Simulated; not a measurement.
Level of theory: DFT PBE, scalar-relativistic, plane waves, PAW. Settings: cutoff 420 eV, Γ-centred meshes spaced at most about 0.3 Å⁻¹, and about 0.25 Å⁻¹ or finer for metals (2π included), Gaussian smearing. No spin polarisation.

Temperature and zero-point effects are left out.

Problem. Which of these relaxed structures of Li₃ZrN₂ is the lowest in energy?
A.

```xyz
6
Lattice="4.8434 0.0000 0.0000 0.0000 3.3921 0.0000 -0.0535 0.0000 4.8579" Properties=species:S:1:pos:R:3 pbc="T T T"
Li    0.9447    1.6961    3.7574
Li    3.1918    0.0000    3.3956
Li    1.5447    0.0000    1.5633
Zr    3.9856    1.6961    1.0207
N     2.4273    1.6961    2.3128
N     4.7240    0.0000    0.0950
```

B.

```xyz
6
Lattice="-2.1914 2.1914 3.9386 2.1914 -2.1914 3.9386 2.1914 2.1914 -3.9386" Properties=species:S:1:pos:R:3 pbc="T T T"
Li    0.0000    0.0000    0.0000
Li    2.1914    0.0000    1.9693
Li    0.0000    2.1914    1.9693
Zr    0.0000    0.0000    3.9386
N     0.0000    0.0000    1.8972
N     0.0000    0.0000    5.9800
```

Solution. A. The other, B, lies 0.56 eV/atom higher. Forms: A Pm; B I4/mmm. Counting N atoms around Li and Zr (those within 1.25 times the shortest such distance or 1.15 times the sum of covalent radii, 1.27 where that leaves under three; a plus sign parts nearer from farther groups; a slash parts the counts of unlike sites): A has Li 1+2/3, Zr 3; B has Li 2/4, Zr 2. Both come from invented guesses. The lowest form computed isn't among them: it has space group P4mm (No. 99), 14.6 Å³/atom and lies 98 meV/atom below the best shown.

Cells relaxed within their symmetry can be saddle points. Some structure types and database cells were kept out of the candidates from the start, so a known form may be missing.
